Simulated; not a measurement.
Input

```yaml
crystal:
  lattice:
    - [4.7821926901, 0.0, 0.0]
    - [0.0, 4.7821926901, 0.0]
    - [0.0, 0.0, 4.7821926901]
  atoms:
    - { symbol: Zn, position: [0.0, 1.0, 0.0] }
    - { symbol: Zn, position: [0.5, 0.5, 0.5] }
    - { symbol: Zn, position: [0.25, 0.0, 0.5] }
    - { symbol: Zn, position: [0.75, 0.0, 0.5] }
    - { symbol: Zn, position: [0.5, 0.25, 1.0] }
    - { symbol: Zn, position: [0.5, 0.75, 0.0] }
    - { symbol: Zn, position: [1.0, 0.5, 0.25] }
    - { symbol: Zn, position: [1.0, 0.5, 0.75] }
hamiltonian:
  xc: lda
  pseudopotentials:
    kind: paw
    paw:
      Zn: "pseudopotentials/Zn.paw"
basis:
  ecutwfc: 420
  fft_grid_basis: typed
kpoints:
  mp_grid: { grid: [7, 7, 7], shift: [0, 0, 0] }
magnetization:
  spin_polarized: false
scf:
  occupations: { method: fermi_dirac, width: 0.1 }
```

Terminal output

```
Warning: the record states the generating functional pbe (its physics header spells it `PBE`), which answers neither for hamiltonian.xc's functional nor for the lda family's — results may be inconsistent (PPs are generated against a specific XC)
Engine: dft, x86_64-unknown-linux-gnu
Pseudopotentials: kind: paw
Pseudopotential: Zn, paw, valence charge 12, recommended cutoff 420 eV (normal) 
Functional definition: SPW92
  exchange = slater_x
  correlation = pw_c
Crystal: 8 atoms, lattice volume = 109.366 Å³
Basis set: ecut = 420 eV, 2103 PW (Γ)
Bands: 56, of which v1, the nominal top of the filled ones, is band 48 counted from 1 (47 counted from 0)
Symmetry: 48 space group operations
Space group: Pm-3n (ITA 223), of the structure as read, at distance tolerance 4.8e-5 Å
k-points: 20 of 343
Non-local potential: Zn, projectors of the file, l = 0: 2, l = 1: 2, l = 2: 3, l = 3: 1
PAW form: soft (Blöchl's): semilocal exchange-correlation on the pseudo side does not see the compensation charge
PAW frozen core: Zn, regenerated for the run's functional, and the local potential with it (the file was generated under x = pbe(κ = 0.804, μ = 0.2195149727645171), c = pbe(β = 0.06672455060314922))
PAW one-centre angular grid: Zn, 590 points (default); XC on 64 Gauss nodes
Initial density: superposition of atomic densities (neutral atoms: chi_scale 0, normalization atom), corrected by the library's trained network
Initial wavefunctions: pseudopotential atomic-orbital guess
Functional: x = slater, c = lda
SCF iter   1: F=—  HF=-25969.734765 eV  |F-HF|=—  |Δ(HF+E_count)|=         —  Δρ=6.22e-3  dr2=1.52e-2  ethr=1.77e-3  ⟨swp⟩=8.8  Hψ=5050  notcnv=0  defer=1
SCF iter   2: F=—  HF=-25969.731586 eV  |F-HF|=—  |Δ(HF+E_count)|=   3.18e-3  Δρ=1.83e-3  dr2=2.38e-3  ethr=1.58e-5  ⟨swp⟩=2.0  Hψ=2209  notcnv=0  defer=4
SCF iter   3: F=—  HF=-25969.730862 eV  |F-HF|=—  |Δ(HF+E_count)|=   7.24e-4  Δρ=1.67e-3  dr2=1.26e-3  ethr=2.48e-6  ⟨swp⟩=2.0  Hψ=1987  notcnv=0  defer=4
SCF iter   4: F=—  HF=-25969.730780 eV  |F-HF|=—  |Δ(HF+E_count)|=   8.15e-5  Δρ=6.52e-4  dr2=2.26e-4  ethr=1.31e-6  ⟨swp⟩=1.0  Hψ=1104  notcnv=0  defer=4
SCF iter   5: F=—  HF=-25969.730764 eV  |F-HF|=—  |Δ(HF+E_count)|=   1.61e-5  Δρ=1.83e-4  dr2=2.99e-5  ethr=2.36e-7  ⟨swp⟩=2.7  Hψ=2254  notcnv=0  defer=4
SCF iter   6: F=—  HF=-25969.730755 eV  |F-HF|=—  |Δ(HF+E_count)|=   9.28e-6  Δρ=2.91e-5  dr2=6.02e-7  ethr=3.12e-8  ⟨swp⟩=2.0  Hψ=1926  notcnv=0  defer=4
SCF iter   7: F=-25969.730756 eV  HF=-25969.730756 eV  |F-HF|=1.68e-8  |Δ(HF+E_count)|=   7.50e-7  Δρ=9.02e-6  dr2=9.35e-8  ethr=1.04e-10  ⟨swp⟩=4.0  Hψ=3904  notcnv=0
SCF 1 converged in 7 iterations: F = -25969.730756 eV  dr2 = 9.35e-8
SCF converged after 7 iterations
Free energy (F): -25969.730756 eV
Harris-Foulkes:  -25969.730756 eV  (|F-HF|=1.68e-8)
Internal energy: -25969.658502 eV  (E = F + TS)
E sigma→0 (E₀):  -25969.694629 eV
Entropy (-TS):   -0.072254 eV (-9.032 meV/atom)
Fermi energy:    12.163555 eV
--- Per-component energies (eV) ---
  E_band       = 481.187470
  E_kinetic    = 1061.096724
  E_local      = -11762.025794  (includes V_loc(G=0)·N_el)
  E_nonlocal   = 4902.435602
  E_hartree    = 4927.596904
  E_xc         = -1095.212444
  E_vxc        = -441.698518  (∫ρ·V_xc dr)
  E_paw        = -14019.919353  (= ΣΔE_a)
  E_vpaw       = -3133.813785  (= ΣTr[D̂ρ^β])
  E_aug_tail   = -0.003036  (compensation charges beyond the density's cutoff)
  E_ewald      = -9996.084236
  E_core_change = 12.457131  (= ΣΔE_core)
  E_smearing   = -0.072254  (= −TS)
  E_closure    = 0.000000  (closes the sum)
  Σ components = -25969.730756   (vs F -25969.730756, Δ=0.00e0)
```

The run behind this (8 atoms in its input) took 5 s (wall time) on 2 threads (processor not recorded). The program was a development build.
